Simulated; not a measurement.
This guess for Sr3RuO is about to be relaxed.

```cif
data_structure
_symmetry_space_group_name_H-M 'P6_3/mmc'
_symmetry_Int_Tables_number 194
_cell_length_a 6.6300
_cell_length_b 6.6300
_cell_length_c 5.6700
_cell_angle_alpha 90.000
_cell_angle_beta 90.000
_cell_angle_gamma 120.000
_cell_volume 215.84
loop_
_atom_site_label
_atom_site_type_symbol
_atom_site_symmetry_multiplicity
_atom_site_Wyckoff_symbol
_atom_site_fract_x
_atom_site_fract_y
_atom_site_fract_z
_atom_site_occupancy
Sr1 Sr 6 h 0.32000 0.16000 0.75000 1
Ru1 Ru 2 d 0.33333 0.66667 0.75000 1
O1 O 2 a 0.00000 0.00000 0.50000 1
```

These are results of DFT PBE, scalar-relativistic, plane waves, PAW, not measurements. Cutoff 420 eV, Gaussian smearing, Γ-centred meshes. Cell and atoms relax first on a coarse mesh, the cell is then made exact in the group found at 0.06 to 0.08 Å, and last on a converged mesh; the steps can't lower the symmetry of their start. Collinear spin, starting moments Ru 1.0 (×2) μB.

A guess keeps its type if space group and coordination stay and the shape of the cell changes little (axis ratios within about 15 %, angles within 6°); the volume may change.

Question: Does this structure survive the relaxation?

Answer: It keeps its type. The symmetry stays P6_3/mmc (No. 194). The volume per atom grows by 17.8 %, from 21.6 to 25.4 Å³. The shortest distance goes from 2.32 Å (Sr–O) to 2.50 Å (Sr–O). The ratio c/a of the conventional cell changes by a factor of 0.99. Counting neighbours within 15 % of an atom's shortest distance, the start has O 6, Ru 12, Sr 2 and the end O 6, Ru 12, Sr 2.

The zero of energy is the elements' standard structures at the same level (O₂ as a molecule); no fitted shifts are applied.

Question: At what energy does it end?

Answer: −0.64 eV/atom.

The last run used collinear spin, a 6×6×6 mesh for its 10-atom cell and Gaussian smearing of 0.10 eV. Another magnetic order may lie lower. Symmetry constrained the relaxation, so the result can be a saddle point. Another cell of the same search, in P4/nmm, lies 136 meV/atom lower, so this cell isn't the stable form at this level.

Cost: 3 of the runs behind this (PBE cell relaxation; inputs of 10 atoms) needed 1.8 to 5.9 min of wall time each, on one thread of AMD EPYC 7R43 (Zen 3). Launch command: `dft run input.yaml --threads 1 --pin off --max-ram 2560MiB --backend cpu --events-out ev --progress --plain --runs-dir out`. The hosts were shared with other jobs. The program was a development build.
